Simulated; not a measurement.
A series in volume ratio on LaN

All results are calculated. Plane-wave density functional theory, PAW datasets, Gaussian smearing 0.05 eV: equation of state, the given cell scaled in volume with shape and atoms relaxed at each volume.

The cell before it is scaled or strained (space group P-6m2, No. 187):
```
cell vectors (Å)
   3.5179     0.0000     0.0000
  -1.7589     3.0466     0.0000
   0.0000     0.0000     3.2047
atoms (fractions of the cell vectors)
La  0.00000  0.00000  0.00000
N   0.66670  0.33330  0.50000
```

Settings of every row: paw set soft_2; functional PBEsol; spin treatment none; moment partition spheres; spin axis none; wave cutoff 420 eV; k mesh 10x10x10; symmetry use detected.

Atom hubbard u: 0 on all atoms.

Limits: the cell comes from a prototype or a list of computed structures and needn't be the stable phase.

```csv
row,volume ratio,V (Å³/atom),pressure (GPa),energy above given cell (meV per atom)
1,0.96,16.486,5.222,10.94
2,0.98,16.83,?,?
3,1,17.173,0.002,0
4,1.02,17.517,-2.27,2.47
5,1.04,17.86,-4.334,9.55
```

Question: what pressure and energy above given cell should row 2 give?

Worked fit of pressure. Take u = (V_r/V)^(2/3) − 1 with V_r = 17.345 Å³ an atom, which is twice the finite (Eulerian) strain; such expansions in the strain, on which the Birch-Murnaghan equation of state is built, carry the rest volume and the bulk modulus. The shown rows have u = 0.03444, 0.00667, -0.00656, -0.01932. Least squares give pressure = −1.1608 + 171.81 × u + 392.46 × u² GPa; a straight line predicts inner rows, each left out in turn, worse (root mean square 0.17 against 0.0019 GPa). The rows lie off it by 0.000, -0.001, 0.001, 0.000. The pressure vanishes at u = 0.0067, or V = 17.17 Å³ an atom, and there the bulk modulus with shape and atoms relaxed is B = −V dP/dV = (2/3)(1 + u) dP/du = 119 GPa. The withheld row has u = 0.0203, so the fit gives −1.1608 + 171.81 × (0.0203) + 392.46 × (0.0203)² = 2.489 GPa.

The calculation gave 2.494 GPa. The fit lies 0.005 GPa (0.052 % of the column's range) below it; its largest miss of a shown row is 0.001 GPa.

Worked fit of energy above given cell. Take u = (V_r/V)^(2/3) − 1 with V_r = 17.345 Å³ an atom, which is twice the finite (Eulerian) strain; such expansions in the strain, on which the Birch-Murnaghan equation of state is built, carry the rest volume and the bulk modulus. The shown rows have u = 0.03444, 0.00667, -0.00656, -0.01932. Least squares give energy above given cell = 0.626 − 188.29 × u + 14163.1 × u² meV per atom; a straight line predicts inner rows, each left out in turn, worse (root mean square 6.3 against 0.00053 meV per atom). All shown rows lie on it to the printed digit. Its lowest point lies at u = 0.0066, or V = 17.17 Å³ an atom, and the curvature there gives the bulk modulus with shape and atoms relaxed, B = (4/9)(1 + u)² E″(u)/V = 119 GPa. The withheld row has u = 0.0203, so the fit gives 0.626 − 188.29 × (0.0203) + 14163.1 × (0.0203)² = 2.64 meV per atom.

The calculation gave 2.69 meV per atom. The fit lies 0.05 meV per atom (1.9 % of the value, 0.46 % of the column's range) below it; its largest miss of a shown row is 0.00 meV per atom.

Wall times with 2 atoms in the input, where recorded: PBEsol single point, 7.7 s; PBEsol fixed-volume relaxation (4 runs), 7.8 to 8.3 s each. They ran on 4 threads (processor not recorded). The times give a sense of scale, and aren't a controlled comparison. The program was a development build.
